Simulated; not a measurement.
The calculation used DFT PBE, scalar-relativistic, plane waves, PAW. Settings: cutoff 420 eV, Γ-centred meshes spaced at most about 0.3 Å⁻¹, and about 0.25 Å⁻¹ or finer for metals (2π included), Gaussian smearing. No spin polarisation.

These are static total energies at zero pressure.

Compare these two cells of As2Se, each relaxed at this level.

A.

```xyz
3
Lattice="3.8955 0.0000 0.0000 -1.9477 3.3736 0.0000 0.0000 0.0000 4.8535" Properties=species:S:1:pos:R:3 pbc="T T T"
As    0.0000    2.2491    1.7200
As    1.9477    1.1245    3.1335
Se    0.0000    0.0000    0.0000
```

B.

```xyz
6
Lattice="3.7551 0.0000 0.0000 0.0000 9.8215 0.0000 0.0000 0.0000 4.9205" Properties=species:S:1:pos:R:3 pbc="T T T"
As    1.8775    3.0914    4.3496
As    1.8775    6.7301    4.3496
As    0.0000    8.0021    0.5709
As    0.0000    1.8193    0.5709
Se    1.8775    4.9107    1.0327
Se    0.0000    0.0000    3.8878
```

Question: Which is lower in energy, and by how much?

Answer: B is lower, by 109 meV/atom. A has the anti-cadmium iodide type, space group P-3m1 (No. 164), 21.3 Å³/atom and no gap on its mesh; B has space group Pmmn (No. 59), 30.2 Å³/atom and no gap. Counting Se atoms around As (those within 1.25 times the shortest such distance or 1.15 times the sum of covalent radii; the shortest distance is added where it is long for a bond), A has As 3 from 2.8 Å and B has As 1. B holds As–As chains (shortest 2.54 Å); in A the shortest As–As distance is 2.66 Å, near bonding range too. In A, As has 3 As at 2.66 Å and 3 Se at 2.83 Å; Se is surrounded by 6 As at 2.83 Å. In B, As has 1 Se at 2.43 Å and 2 As at 2.54 Å; Se is surrounded by 2 As at 2.43 Å. Both come from invented guesses. The lowest form computed isn't among them: it has space group P-3m1 (No. 164), 24.1 Å³/atom and lies 37 meV/atom below the best shown.

Weakly bound directions are ill-defined at this level, which has no dispersion term (Pmmn), and this can change margins and order among such cells. Cells relaxed within their symmetry can be saddle points. Some types were kept out of the candidates beforehand, so the set may lack a known form.
